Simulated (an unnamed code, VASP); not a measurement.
## Zr2Si in VASP and in the unnamed code

```
CELL_PARAMETERS angstrom
3.83839 0.00000 0.00000
-1.91920 3.32414 0.00000
0.00000 0.00000 3.73345
ATOMIC_POSITIONS crystal
Zr 0.33333 0.66667 0.63456
Zr 0.66667 0.33333 0.63456
Si 0.00000 0.00000 0.08205
```

Alike in both runs: task single point; functional PBE; k mesh 6 × 6 × 6; occupations gaussian, width 0.1 eV; no spin polarisation.

|  | VASP | unnamed code |
| --- | --- | --- |
| version | VASP 6.6.1 | unnamed code |
| potentials or method | VASP PAW PBE potentials, release 64 (Zr_sv, Si) | scalar-relativistic, plane waves, PAW |
| plane-wave cutoff (eV) | 520 | 420 |
| valence electrons in the cell | 28 | 28 |

|  | VASP | unnamed code | unnamed code less VASP |
| --- | --- | --- | --- |
| gap on the k mesh at the Fermi level (eV) | none | none | - |
| rms of the force components (eV/Å) | 0.384 | 0.385 | +0.0011 |

Atom by atom the forces differ by 0.001 eV/Å (rms over components). A gap of «none» marks a metal or a gap that the smearing closes.

Cost of the runs:

|  | VASP | unnamed code |
| --- | --- | --- |
| wall time | not given | 1.5 s |
| run on | 1 core | 1 thread |
| processor | Intel Xeon 6975P-C | Intel Xeon Platinum 8488C (Sapphire Rapids) |
| launch command | `mpirun -np 1 vasp_std > vasp.out` | `dft run input.yaml --threads 1 --pin off --max-ram 2560MiB --backend cpu --events-out ev --progress --plain --runs-dir out` |

Each run was timed once on a host shared with other jobs, which can slow it. A run may also have computed things that aren't shown. The unnamed code was a development build. These times show the scale of the cost.
